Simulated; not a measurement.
All numbers below come from DFT PBE, scalar-relativistic, plane waves, PAW. All cells share a 420 eV cutoff and Γ-centred k meshes spaced about 0.3 Å⁻¹ or finer (0.25 for metals, 2π included). No spin polarisation.

All energies are static (0 K, no zero-point motion).

Two forms of Zn2CdSeS2 were relaxed alike.

A.

```
CELL_PARAMETERS angstrom
4.02330 0.00000 0.00000
-2.01165 3.48428 0.00000
0.00000 0.00000 9.91629
ATOMIC_POSITIONS crystal
Zn 0.33333 0.66667 0.35036
Zn 0.66667 0.33333 0.65857
Cd 0.00000 0.00000 0.99486
Se 0.00000 0.00000 0.26342
S 0.66667 0.33333 0.89533
S 0.33333 0.66667 0.58747
```

B.

```
CELL_PARAMETERS angstrom
4.00126 0.00000 0.00000
-2.00063 3.46520 0.00000
0.00000 0.00000 9.99607
ATOMIC_POSITIONS crystal
Zn 0.33333 0.66667 0.34217
Zn 0.66667 0.33333 0.64898
Cd 0.00000 0.00000 0.01534
Se 0.66667 0.33333 0.89585
S 0.00000 0.00000 0.26979
S 0.33333 0.66667 0.57786
```

Problem. Which arrangement of the elements on these sites is preferred, and by what margin?

Solution. A is lower, by 26 meV/atom. The two share one framework of sites and differ in which element sits where. A has space group P3m1 (No. 156), 23.2 Å³/atom and a gap of 1.21 eV on its mesh; B has space group P3m1 (No. 156), 23.1 Å³/atom and a gap of 0.66 eV. Counting S or Se atoms around Cd and Zn (for each partner element, those within 1.25 times its shortest distance or 1.15 times the sum of covalent radii, where it is the nearest in units of that sum or under 1.3), A and B both have Zn 4, Cd 4. Both come from invented guesses. The lowest form computed isn't among them: it has space group Cmc2_1 (No. 36), 23.0 Å³/atom and lies 16 meV/atom below the best shown.

Kohn–Sham gaps at this level usually fall short of measured ones.

Time and hardware: 8 of the runs behind this (PBE cell relaxation; inputs of 6 to 12 atoms) needed 43 s to 9.8 min of wall time each (median 2.9 min), on one thread of Intel Xeon at 2.5 GHz (Skylake/Cascade Lake). Launch command: `dft run input.yaml --threads 1 --pin off --max-ram 2560MiB --backend cpu --events-out ev --progress --plain --runs-dir out`. The hosts were shared with other jobs. The program was a development build.
